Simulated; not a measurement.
# CrPdO2 (R-3m): the volume at zero pressure

Computed with an electronic-structure code (DFT PBE+U (U_eff = 3.7 eV on Cr 3d), scalar-relativistic, plane waves, PAW, unless a step's input says otherwise).

## (1) The system as given

It takes space group R-3m (No. 166, trigonal). The conventional cell has a = 2.944 Å, b = 2.944 Å, c = 18.058 Å, α = 90.00°, β = 90.00°, γ = 120.00°. Cr (site symmetry -3m) has 6 O at 1.97 Å as nearest neighbours. Pd (site symmetry -3m) is surrounded by 2 O at 2.01 Å. O (site symmetry 3m) has 3 Cr at 1.97 Å and 1 Pd at 2.01 Å as nearest neighbours.

Structure file:

```cif
data_structure
_symmetry_space_group_name_H-M 'P 1'
_symmetry_Int_Tables_number 1
_cell_length_a 6.2548
_cell_length_b 6.2548
_cell_length_c 6.2548
_cell_angle_alpha 27.224
_cell_angle_beta 27.224
_cell_angle_gamma 27.224
_cell_volume 45.18
loop_
_atom_site_label
_atom_site_type_symbol
_atom_site_fract_x
_atom_site_fract_y
_atom_site_fract_z
_atom_site_occupancy
Cr1 Cr 0.50000 0.50000 0.50000 1
Pd1 Pd 0.00000 0.00000 0.00000 1
O1 O 0.88867 0.88867 0.88867 1
O2 O 0.11133 0.11133 0.11133 1
```

Starting moments: Cr 4.00; Pd 2.00 μB.

## (2) First run, at the start cell

File input.yaml:

```yaml
crystal:
  lattice:
    - [1.4720562901, 0.8498920953, 6.0193976397]
    - [-1.4720562901, 0.8498920953, 6.0193976397]
    - [0.0, -1.6997841907, 6.0193976397]
  atoms:
    - { symbol: Cr, position: [0.5, 0.5, 0.5], spin: 4.0 }
    - { symbol: Pd, position: [0.0, 0.0, 0.0], spin: 2.0 }
    - { symbol: O, position: [0.88867409, 0.88867409, 0.88867409] }
    - { symbol: O, position: [0.11132591, 0.11132591, 0.11132591] }
basis:
  ecutwfc: 420
  ecutrho_ratio: 4
kpoints:
  mp_grid: { grid: [5, 5, 5] }
hamiltonian:
  xc: pbe
  hubbard: { sites: [{ species: Cr, l: d, u_eff: 3.7 }] }
scf:
  occupations: { method: gaussian, width: 0.05 }
output:
  forces: true
  stress: true
  eigenvalues: true
  populations: true
  hubbard: { sites: [{ species: Cr, l: d }] }
magnetization:
  spin_polarized: true
```

Launch:

```console
$ dft run input.yaml --threads 4 --pin off --max-ram 10240MiB --backend cpu --events-out ev --progress --plain --runs-dir out
```

What time and memory should one allow on 4 threads of Arm Neoverse V2, shared host?

About 2.3 s, with a peak of 0.39 GiB.
